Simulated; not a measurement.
Level of theory: DFT PBE, scalar-relativistic, plane waves, PAW. Settings: cutoff 420 eV, Γ-centred meshes spaced at most about 0.3 Å⁻¹, and about 0.25 Å⁻¹ or finer for metals (2π included), Gaussian smearing. Spin is collinear.

Temperature and zero-point effects are left out.

Two relaxed structures of TiSn₅:

A. (parallel moments up to 2.0 μB)

```xyz
6
Lattice="5.9289 0.0000 0.0000 -2.9644 5.1346 0.0000 0.0000 0.0000 5.7659" Properties=species:S:1:pos:R:3 pbc="T T T"
Ti    0.0000    0.0000    0.0000
Sn    0.0000    3.4230    0.0000
Sn    2.9644    1.7115    0.0000
Sn    2.9644    0.0000    2.8830
Sn    1.4822    2.5673    2.8830
Sn   -1.4822    2.5673    2.8830
```

B. (parallel moments up to 1.1 μB)

```xyz
6
Lattice="2.7594 1.5932 6.0007 -2.7594 1.5932 6.0007 0.0000 -3.1863 6.0007" Properties=species:S:1:pos:R:3 pbc="T T T"
Ti    0.0000    0.0000    0.0000
Sn    0.0000    0.0000   12.1233
Sn    0.0000    0.0000    5.8789
Sn    0.0000    0.0000   15.1540
Sn    0.0000    0.0000    2.8482
Sn    0.0000    0.0000    9.0011
```

Question: Which is lower in energy, and by how much?

Answer: B is lower, by 265 meV/atom. A has space group P6/mmm (No. 191), 29.3 Å³/atom and no gap on its mesh; B has space group R-3m (No. 166), 26.4 Å³/atom and no gap. Counting all near atoms (those within 1.25 times the shortest distance at each site; a plus sign parts nearer from farther groups; a slash parts the counts of unlike sites), A has Ti 6+12, Sn 4+4/12 and B has Ti 2+6, Sn 8. The denser one is the lower, and pressure would at first widen the difference. Even the lower one lies +0.18 eV/atom against the reference forms of the elements (uncorrected), so neither is stable at this level. In A, Ti has 6 Sn at 3.42 Å; around Sn on a site of symmetry -6m2 lie 9 Sn at 3.35–3.42 Å and 3 Ti at 3.42 Å; around Sn on a site of symmetry mmm lie 4 Sn at 2.96 Å and 4 Sn at 3.35 Å. In B, Ti is surrounded by 2 Sn at 2.85 Å and 6 Sn at 3.19 Å; around Sn on a site of symmetry 3m lie 5 Sn at 3.03–3.20 Å and 3 Ti at 3.19 Å; Sn on a second site of symmetry 3m is surrounded by 1 Ti at 2.85 Å and 7 Sn at 3.03–3.20 Å; 1 more site not described. Both come from invented guesses.

The magnetic state reached may not be the lowest. Cells relaxed within their symmetry can be saddle points. Some structure types and database cells were kept out of the candidates from the start, so a known form may be missing.
